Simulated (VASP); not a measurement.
Here is a VASP 6.6.1 calculation.

INCAR

```
SYSTEM = C
PREC = Accurate ; ENCUT = 520
EDIFF = 1E-6 ; ISMEAR = 0
SIGMA = 0.1 ; LREAL = .FALSE.
LASPH = .TRUE. ; NELM = 100
ALGO = Normal ; ISIF = 2
LWAVE = .FALSE. ; LCHARG = .FALSE.
GGA = PE ; NBANDS = 8
```

File KPOINTS:

```
regular mesh
0
G
  8 8 8
  0 0 0
```

Contents of POSCAR:

```
C
1.0
   -1.4422620478      1.4422620478      1.4422620478
    1.4422620478     -1.4422620478      1.4422620478
    1.4422620478      1.4422620478     -1.4422620478
C
1
Direct
    0.0000000000      0.0000000000      0.0000000000
```

Potentials or basis: VASP PAW PBE potentials, release 64 (C).

The run is started by

```console
$ cat potpaw_PBE.64/C/POTCAR > POTCAR
$ mpirun -np 1 vasp_std > vasp.out
```

**Question.** What does it give for the pressure?

**Answer.** -30.1 GPa.

**Question.** Predict the band gap on the k mesh.

**Answer.** None (metal or under the smearing width).

Caveat: the k mesh is coarse (spacing up to 0.39 Å⁻¹), so the values aren't converged; the pressure on the cell as given is tens of GPa.

Cost: the PBE single point behind this took 3.7 s of wall time on one MPI rank of Intel Xeon Platinum 8488C (Sapphire Rapids). The host was shared with other jobs, which can slow a run.
